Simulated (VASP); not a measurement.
# CoSi2 in VASP: a series of runs

The runs below take CoSi2 through relaxation of the atoms, with LDA, PBE.

All numbers are computed with VASP 6.6.1; they aren't measurements. Logs are shortened: lines on timing, memory, paths and dates and some standing lists are left out, and cuts for length are marked.

### Step 1. The slab as given

The cell holds a slab with vacuum, 18 atoms: a = 3.840 Å, b = 3.840 Å, c = 29.984 Å, α = 90.00°, β = 90.00°, γ = 120.00°.

The cell was built by a generator and needn't be a form met in nature.

### Step 2. Relaxation of the atoms, LDA

The input, INCAR:

```
ALGO = Normal
EDIFF = 1E-6
EDIFFG = -0.005
ENCUT = 520
IBRION = 2
ISIF = 2
ISMEAR = 1
KPAR = 2
LASPH = True
LCHARG = False
LREAL = False
LWAVE = False
NELM = 120
NSW = 40
PREC = Accurate
SIGMA = 0.1
```

The input, KPOINTS:

```
k-points
0
Gamma
  13 13 1
```

The input, POSCAR:

```
CoSi2
1.0
    3.8402969286      0.0000000000      0.0000000000
   -1.9201484643      3.3257946983      0.0000000000
    0.0000000000      0.0000000000     29.9840000000
Si Co
12 6
Direct
    0.6666666667      0.3333333333      0.2167822839
    0.3333333333      0.6666666667      0.2682764141
    0.0000000000      0.0000000000      0.3197705443
    0.6666666667      0.3333333333      0.3712646745
    0.3333333333      0.6666666667      0.4227588047
    0.0000000000      0.0000000000      0.4742529349
    0.6666666667      0.3333333333      0.5257470651
    0.3333333333      0.6666666667      0.5772411953
    0.0000000000      0.0000000000      0.6287353255
    0.6666666667      0.3333333333      0.6802294557
    0.3333333333      0.6666666667      0.7317235859
    0.0000000000      0.0000000000      0.7832177161
    0.0000000000      0.0000000000      0.2425293490
    0.3333333333      0.6666666667      0.3455176094
    0.6666666667      0.3333333333      0.4485058698
    0.0000000000      0.0000000000      0.5514941302
    0.3333333333      0.6666666667      0.6544823906
    0.6666666667      0.3333333333      0.7574706510
```

Potentials or basis: VASP PAW LDA potentials, release 64 (Si, Co).

On the command line:

```console
$ cat potpaw_LDA.64/Si/POTCAR potpaw_LDA.64/Co/POTCAR > POTCAR
$ mpirun -np 2 vasp_std > vasp.out
```

OUTCAR:

```text
EDIFF = 1E-6
   EDIFFG = -0.005
   ENCUT = 520
   IBRION = 2
   ISIF = 2
   ISMEAR = 1
   LASPH = True
   LREAL = False
   NELM = 120
   NSW = 40
   PREC = Accurate

 ion  position               nearest neighbor table
   1  0.667  0.333  0.217-  13 2.35  13 2.35  13 2.35   2 2.70   2 2.70   2 2.70
   2  0.333  0.667  0.268-  14 2.32  13 2.35  13 2.35  13 2.35   3 2.70   1 2.70   1 2.70   3 2.70
                             3 2.70   1 2.70
   3  0.000  0.000  0.320-  13 2.32  14 2.35  14 2.35  14 2.35   4 2.70   2 2.70   2 2.70   4 2.70
                             2 2.70   4 2.70
   4  0.667  0.333  0.371-  15 2.32  14 2.35  14 2.35  14 2.35   3 2.70   5 2.70   5 2.70   3 2.70
                             3 2.70   5 2.70
   5  0.333  0.667  0.423-  14 2.32  15 2.35  15 2.35  15 2.35   6 2.70   4 2.70   4 2.70   6 2.70
                             6 2.70   4 2.70
   6  0.000  0.000  0.474-  16 2.32  15 2.35  15 2.35  15 2.35   7 2.70   5 2.70   7 2.70   5 2.70
                             5 2.70   7 2.70
   7  0.667  0.333  0.526-  15 2.32  16 2.35  16 2.35  16 2.35   6 2.70   8 2.70   8 2.70   6 2.70
                             6 2.70   8 2.70
   8  0.333  0.667  0.577-  17 2.32  16 2.35  16 2.35  16 2.35   7 2.70   9 2.70   7 2.70   9 2.70
                             9 2.70   7 2.70
   9  0.000  0.000  0.629-  16 2.32  17 2.35  17 2.35  17 2.35  10 2.70   8 2.70  10 2.70   8 2.70
                            10 2.70   8 2.70
  10  0.667  0.333  0.680-  18 2.32  17 2.35  17 2.35  17 2.35   9 2.70  11 2.70  11 2.70   9 2.70
                             9 2.70  11 2.70
  11  0.333  0.667  0.732-  17 2.32  18 2.35  18 2.35  18 2.35  10 2.70  12 2.70  10 2.70  12 2.70
                            12 2.70  10 2.70
  12  0.000  0.000  0.783-  18 2.35  18 2.35  18 2.35  11 2.70  11 2.70  11 2.70
  13  0.000  0.000  0.243-   3 2.32   2 2.35   1 2.35   1 2.35   2 2.35   1 2.35   2 2.35
  14  0.333  0.667  0.346-   2 2.32   5 2.32   3 2.35   4 2.35   4 2.35   3 2.35   3 2.35   4 2.35

  15  0.667  0.333  0.449-   7 2.32   4 2.32   6 2.35   5 2.35   5 2.35   6 2.35   6 2.35   5 2.35

  16  0.000  0.000  0.551-   6 2.32   9 2.32   8 2.35   7 2.35   7 2.35   8 2.35   7 2.35   8 2.35

  17  0.333  0.667  0.654-  11 2.32   8 2.32   9 2.35  10 2.35  10 2.35   9 2.35   9 2.35  10 2.35

  18  0.667  0.333  0.757-  10 2.32  11 2.35  12 2.35  11 2.35  12 2.35  12 2.35  11 2.35

  LATTYP: Found a hexagonal cell.
 ALAT       =     3.8402969286
 C/A-ratio  =     7.8077295994

  Lattice vectors:

 A1 = (   3.8402969286,   0.0000000000,   0.0000000000)
 A2 = (  -1.9201484643,   3.3257946983,   0.0000000000)
 A3 = (   0.0000000000,   0.0000000000,  29.9840000000)

Analysis of symmetry for initial positions (statically):
=====================================================================
 Subroutine PRICEL returns:
 Original cell was already a primitive cell.

 Routine SETGRP: Setting up the symmetry group for a
 hexagonal supercell.

 Subroutine GETGRP returns: Found 12 space group operations
 (whereof  6 operations were pure point group operations)
 out of a pool of 24 trial point group operations.

The static configuration has the point symmetry C_3v.
 The point group associated with its full space group is D_3d.

Analysis of symmetry for dynamics (positions and initial velocities):
=====================================================================
 Subroutine PRICEL returns:
 Original cell was already a primitive cell.

 Routine SETGRP: Setting up the symmetry group for a
 hexagonal supercell.

 Subroutine GETGRP returns: Found 12 space group operations
 (whereof  6 operations were pure point group operations)
 out of a pool of 24 trial point group operations.

The dynamic configuration has the point symmetry C_3v.
 The point group associated with its full space group is D_3d.

 Subroutine INISYM returns: Found 12 space group operations
 (whereof  6 operations are pure point group operations),
 and found     1 'primitive' translations

----------------------------------------------------------------------------------------

                                     Primitive cell

  volume of cell :     382.9568

  direct lattice vectors                    reciprocal lattice vectors
     3.840296929  0.000000000  0.000000000     0.260396531  0.150340008  0.000000000
    -1.920148464  3.325794698  0.000000000     0.000000000  0.300680015  0.000000000
     0.000000000  0.000000000 29.984000000     0.000000000  0.000000000  0.033351121

  length of vectors
     3.840296929  3.840296929 29.984000000     0.300680015  0.300680015  0.033351121

  position of ions in fractional coordinates (direct lattice)
     0.666666667  0.333333333  0.216782284
     0.333333333  0.666666667  0.268276414
[... 49 lines left out ...]
     0.020030502  0.011564616  0.000000000     0.076923077  0.000000000  0.000000000
     0.000000000  0.023129232  0.000000000     0.000000000  0.076923077  0.000000000
     0.000000000  0.000000000  0.033351121     0.000000000  0.000000000  1.000000000

  Length of vectors
     0.023129232  0.023129232  0.033351121

  Shift w.r.t. Gamma in fractional coordinates (k-lattice)
     0.000000000  0.000000000  0.000000000

 Subroutine IBZKPT returns following result:
 ===========================================

 Found     21 irreducible k-points:

 Following reciprocal coordinates:
            Coordinates               Weight
  0.000000  0.000000  0.000000      1.000000
  0.076923 -0.000000  0.000000      6.000000
  0.153846  0.000000  0.000000      6.000000
  0.230769 -0.000000  0.000000      6.000000
  0.307692  0.000000  0.000000      6.000000
  0.384615  0.000000  0.000000      6.000000
[... 13 lines left out ...]
  0.384615  0.230769  0.000000      6.000000
  0.307692  0.307692  0.000000      6.000000
   k-points           NKPTS =     21   k-points in BZ     NKDIM =     21   number of bands    NBANDS=     61
   number of dos      NEDOS =    301   number of ions     NIONS =     18
   total plane-waves  NPLWV = 201600
   dimension x,y,z NGX =    30 NGY =   30 NGZ =  224
   dimension x,y,z NGXF=    60 NGYF=   60 NGZF=  448
   ions per type =              12   6
   NGX,Y,Z   is equivalent  to a cutoff of  12.99, 12.99, 12.42 a.u.
   NGXF,Y,Z  is equivalent  to a cutoff of  25.97, 25.97, 24.84 a.u.
 SYSTEM =  unknown system
   PREC   = accura    normal or accurate (medium, high low for compatibility)
   ISTART =      0    job   : 0-new  1-cont  2-samecut
   ICHARG =      2    charge: 1-file 2-atom 10-const
   ISPIN  =      1    spin polarized calculation?
   LNONCOLLINEAR =      F non collinear calculations
   LSORBIT =      F    spin-orbit coupling
   LASPH  =      T    aspherical Exc in radial PAW
   ENCUT  =  520.0 eV  38.22 Ry    6.18 a.u.   7.14  7.14 55.75*2*pi/ulx,y,z
   NELM   =    120;   NELMIN=  2; NELMDL= -5     # of ELM steps
   EDIFF  = 0.1E-05   stopping-criterion for ELM
   LREAL  =      F    real-space projection
   EDIFFG = -.5E-02   stopping-criterion for IOM
   NSW    =     40    number of steps for IOM
   IBRION =      2    ionic relax: 0-MD 1-quasi-New 2-CG
   NFREE  =      1    steps in history (QN), initial steepest desc. (CG)
   ISIF   =      2    stress and relaxation
   ISYM   =      2    0-nonsym 1-usesym 2-fastsym
   POTIM  = 0.5000    time-step for ionic-motion
   TEBEG  =    0.0;   TEEND  =   0.0 temperature during run
   PSTRESS=    0.0 pullay stress
   NELECT =     102.0000    total number of electrons
   NUPDOWN=      -1.0000    fix difference up-down
   EMIN   =  10.00;   EMAX   =-10.00  energy-range for DOS
   EFERMI =   0.00;   METHOD = LEGACY
   ISMEAR =     1;   SIGMA  =   0.10  broadening in eV -4-tet -1-fermi 0-gaus
   EFERMI_NEDOS =   21; number of points for ismear=-14 and -15
   IALGO  =     38    algorithm
   IMIX   =      4    mixing-type and parameters
     AMIX     =   0.40;   BMIX     =  1.00
     AMIX_MAG =   1.60;   BMIX_MAG =  1.00
  volume/ion in A,a.u.               =      21.28       143.57
  Fermi-wavevector in a.u.,A,eV,Ry     =   1.053315  1.990477 15.095291  1.109473
  Thomas-Fermi vector in A             =   2.188432
   LORBIT       =      0    0 simple, 1 ext, 2 COOP (PROOUT), +10 PAW based schemes
   GGA     = CA    functional components
   LHFCALC =     F    Hartree Fock is set to
   AEXX    =    0.0000 exact exchange contribution
   IVDW    =     0    specifies the selected vdW correction
   LEPSILON=     F    determine dielectric tensor
   LRPA    =     F    only Hartree local field effects (RPA)
 conjugate gradient relaxation of ions
 non-spin polarized calculation
 Methfessel and Paxton  Order N= 1 SIGMA  =   0.10
  energy-cutoff  :      520.00
  volume of cell :      382.96
 maximum number of plane-waves:     10371
 NGX is ok and might be reduce to    30
   NGX = 15   NGY = 15   NGZ =111

--------------------------------------- Ionic step        1  -------------------------------------------

 number of electron     101.9999975 magnetization

 Free energy of the ion-electron system (eV)
  ---------------------------------------------------
  ext. energy  EPLUGINS =         0.00000000
  ---------------------------------------------------
  free energy    TOTEN  =      -127.85734368 eV

  energy without entropy =     -127.84693437  energy(sigma->0) =     -127.85387391

------------------------ aborting loop because EDIFF is reached ----------------------------------------

  FORCE on cell =-STRESS in cart. coord.  units (eV):
  Direction    XX          YY          ZZ          XY          YZ          ZX
  --------------------------------------------------------------------------------------
  -------------------------------------------------------------------------------------
  Total      -22.5831607    -22.5831607    -14.2533565      0.0000000     -0.0000000      0.0000000
  in kB      -94.4812210    -94.4812210    -59.6318000      0.0000000     -0.0000000      0.0000000
  external PRESSURE =     -82.8647473 kB  Pullay stress =       0.0000000 kB
[... 137 lines left out ...]
  FREE ENERGIE OF THE ION-ELECTRON SYSTEM (eV)
  ---------------------------------------------------
  free  energy   TOTEN  =      -128.0755721761 eV

  energy  without entropy=     -128.0750076515  energy(sigma->0) =     -128.07538400

[... ionic steps 4 to 26 ...]

--------------------------------------- Ionic step       27  -------------------------------------------

 number of electron     101.9999987 magnetization

------------------------ aborting loop because EDIFF is reached ----------------------------------------
[... 99 lines left out ...]
--------------------------------------- Ionic step       29  -------------------------------------------

 number of electron     101.9999987 magnetization

 Free energy of the ion-electron system (eV)
  ---------------------------------------------------
  ext. energy  EPLUGINS =         0.00000000
  ---------------------------------------------------
  free energy    TOTEN  =      -128.40575406 eV

  energy without entropy =     -128.40167512  energy(sigma->0) =     -128.40439441

 E-fermi :   3.9941     XC(G=0):  -7.7170

 val. band max:        3.9900483541   @ k =   0.3846   0.1538   0.0000
 cond. band min:       4.0098598461   @ k =   0.1538   0.0000   0.0000
 fundamental gap:      0.0198114920
 Fermi energy:         3.9941462600

 k-point     1 :       0.0000    0.0000    0.0000
  band No.  band energies     occupation
      1      -9.1422      2.00000
      2      -8.8751      2.00000
      3      -8.4158      2.00000
      4      -7.7147      2.00000
      5      -6.9160      2.00000
      6      -6.1389      2.00000
[... 1378 lines left out ...]
  FREE ENERGIE OF THE ION-ELECTRON SYSTEM (eV)
  ---------------------------------------------------
  free  energy   TOTEN  =      -128.4057540577 eV

  energy  without entropy=     -128.4016751157  energy(sigma->0) =     -128.40439441

 reached required accuracy - stopping structural energy minimisation
```

Run time: 79 min. Hardware: 2 MPI ranks of AMD EPYC 9R45 (Zen 5), shared host; peak memory 0.57 GiB.

Results:

| Item | Value |
| --- | --- |
| Free energy | -128.4058 eV |
| Energy gained by relaxing | 30.5 meV/atom |
| Ionic steps | 29 |
| Largest force after relaxing | 0.004 eV/Å |
| Band gap on the k mesh | none (metal or under the smearing width) |

Forces in eV/Å, atoms in the order of the input:
```
Si   0.000  0.000  0.004
Si   0.000  0.000  0.000
Si   0.000  0.000  0.000
Si   0.000  0.000  0.001
Si   0.000  0.000  0.000
Si   0.000  0.000  0.003
Si   0.000  0.000 -0.003
Si   0.000  0.000  0.000
Si   0.000  0.000 -0.001
Si   0.000  0.000  0.000
Si   0.000  0.000  0.000
Si   0.000  0.000 -0.004
Co   0.000  0.000  0.002
Co   0.000  0.000 -0.002
Co   0.000  0.000 -0.001
Co   0.000  0.000  0.001
Co   0.000  0.000  0.002
Co   0.000  0.000 -0.002
```

The path:
| step | energy change (eV) | largest force (eV/Å) | pressure (GPa) |
| --- | --- | --- | --- |
| 1 | 0.0000 | 1.1154 | -8.29 |
| 2 | -0.1154 | 0.8299 | -8.03 |
| 3 | -0.2182 | 0.6875 | -7.31 |
| 4 | -0.2857 | 0.3868 | -6.77 |
| 5 | -0.2949 | 0.4864 | -6.43 |
| 6 | -0.3575 | 0.3134 | -6.21 |
| 7 | -0.3876 | 0.4674 | -5.93 |
| 8 | -0.4333 | 0.3144 | -5.61 |
| 9 | -0.4404 | 0.4338 | -5.45 |
| 10 | -0.4745 | 0.3368 | -5.17 |
| 11 | -0.5302 | 0.2021 | -4.42 |
| 12 | -0.5327 | 0.2390 | -4.19 |
| 13 | -0.5419 | 0.0946 | -4.10 |
| 14 | -0.5421 | 0.1007 | -4.08 |
| 15 | -0.5454 | 0.0672 | -4.01 |
| 16 | -0.5461 | 0.0627 | -3.95 |
| 17 | -0.5473 | 0.0401 | -3.86 |
| 18 | -0.5473 | 0.0379 | -3.84 |
| 19 | -0.5478 | 0.0164 | -3.81 |
| 20 | -0.5478 | 0.0205 | -3.80 |
| 21 | -0.5479 | 0.0179 | -3.78 |
| 22 | -0.5480 | 0.0331 | -3.74 |
| 23 | -0.5481 | 0.0299 | -3.78 |
| 24 | -0.5482 | 0.0182 | -3.73 |
| 25 | -0.5483 | 0.0244 | -3.68 |
| 26 | -0.5483 | 0.0205 | -3.71 |
| 27 | -0.5484 | 0.0083 | -3.68 |
| 28 | -0.5484 | 0.0069 | -3.67 |
| 29 | -0.5484 | 0.0037 | -3.67 |

Final structure:
```
Si Co
1.0
     3.84030    0.00000    0.00000
    -1.92015    3.32579    0.00000
     0.00000    0.00000   29.98400
Si Co
12 6
Direct
  0.66667 0.33333 0.23373
  0.33333 0.66667 0.27522
  0.00000 0.00000 0.32834
  0.66667 0.33333 0.37394
  0.33333 0.66667 0.42771
  0.00000 0.00000 0.47381
  0.66667 0.33333 0.52619
  0.33333 0.66667 0.57229
  0.00000 0.00000 0.62606
  0.66667 0.33333 0.67166
  0.33333 0.66667 0.72478
  0.00000 0.00000 0.76627
  0.00000 0.00000 0.25302
  0.33333 0.66667 0.35146
  0.66667 0.33333 0.45017
  0.00000 0.00000 0.54983
  0.33333 0.66667 0.64854
  0.66667 0.33333 0.74698
```

Levels at points of the mesh, in eV from the Fermi level:
```
           k point  band 49  band 50  band 51  band 52  band 53  band 54  band 55  band 56
(0.00, 0.00, 0.00)     1.44     1.58     1.58     1.87     1.94     1.96     2.04     2.07
```

Spin polarisation is off, so any magnetic state and its effect on volume and gap are missing.

### Step 3. Relaxation of the atoms, PBE

The input, INCAR:

```
ALGO = Fast
EDIFF = 1E-6
EDIFFG = -0.005
ENCUT = 520
GGA = PE
IBRION = 2
ISIF = 2
ISMEAR = 1
KPAR = 2
LASPH = T
LCHARG = F
LREAL = F
LWAVE = F
NELM = 100
NSW = 60
PREC = Accurate
SIGMA = 0.1
```

KPOINTS is that of step 2.

POSCAR is that of step 2.

Potentials or basis: VASP PAW PBE potentials, release 64 (Si, Co).

On the command line:

```console
$ cat potpaw_PBE.64/Si/POTCAR potpaw_PBE.64/Co/POTCAR > POTCAR
$ mpirun -np 2 vasp_std > vasp.out
```

It took 53 min on 2 MPI ranks of AMD EPYC 9R45 (Zen 5), shared host; peak memory 0.72 GiB.

Results (log left out):

```yaml
Free_energy: -113.3780 eV
Energy_gained_by_relaxing: 9.3 meV/atom
Ionic_steps: 21
Band_gap_on_the_k_mesh: none (metal or under the smearing width)
```

Forces in eV/Å, atoms in the order of the input:
```
Si   0.000  0.000  0.000
Si   0.000  0.000  0.000
Si   0.000  0.000 -0.001
Si   0.000  0.000  0.001
Si   0.000  0.000  0.001
Si   0.000  0.000 -0.001
Si   0.000  0.000  0.001
Si   0.000  0.000 -0.001
Si   0.000  0.000 -0.001
Si   0.000  0.000  0.001
Si   0.000  0.000  0.000
Si   0.000  0.000  0.000
Co   0.000  0.000 -0.002
Co   0.000  0.000  0.003
Co   0.000  0.000 -0.001
Co   0.000  0.000  0.001
Co   0.000  0.000 -0.003
Co   0.000  0.000  0.002
```

The path:
```csv
step,energy change (eV),largest force (eV/Å),pressure (GPa)
1,0.0000,0.7722,-3.40
2,-0.0678,0.5203,-3.30
3,-0.0997,0.3599,-3.12
4,-0.1219,0.2220,-2.92
5,-0.1256,0.1371,-2.78
6,-0.1337,0.1141,-2.65
7,-0.1401,0.0911,-2.49
8,-0.1452,0.0780,-2.38
9,-0.1467,0.1410,-2.31
10,-0.1502,0.1321,-2.23
11,-0.1580,0.1062,-2.00
12,-0.1614,0.2076,-1.51
13,-0.1621,0.1678,-1.66
14,-0.1662,0.0294,-1.52
15,-0.1663,0.0327,-1.45
16,-0.1665,0.0139,-1.54
17,-0.1666,0.0116,-1.47
18,-0.1666,0.0089,-1.48
19,-0.1666,0.0073,-1.51
20,-0.1666,0.0080,-1.52
21,-0.1666,0.0026,-1.53
```

Final structure:
```xyz
18
Lattice="3.8403 0.0000 0.0000 -1.9201 3.3258 0.0000 0.0000 0.0000 29.9840" Properties=species:S:1:pos:R:3 pbc="T T T"
Si    1.9201    1.1086    6.7420
Si    0.0000    2.2172    8.0979
Si    0.0000    0.0000    9.6690
Si    1.9201    1.1086   11.1393
Si    0.0000    2.2172   12.7406
Si    0.0000    0.0000   14.2010
Si    1.9201    1.1086   15.7830
Si    0.0000    2.2172   17.2434
Si    0.0000    0.0000   18.8447
Si    1.9201    1.1086   20.3150
Si    0.0000    2.2172   21.8861
Si    0.0000    0.0000   23.2420
Co    0.0000    0.0000    7.3700
Co    0.0000    2.2172   10.4181
Co    1.9201    1.1086   13.4631
Co    0.0000    0.0000   16.5209
Co    0.0000    2.2172   19.5659
Co    1.9201    1.1086   22.6140
```

Levels at points of the mesh, in eV from the Fermi level:
```tsv
k point	band 49	band 50	band 51	band 52	band 53	band 54	band 55	band 56
(0.00, 0.00, 0.00)	1.53	1.70	1.70	1.84	2.00	2.28	2.34	2.34
```
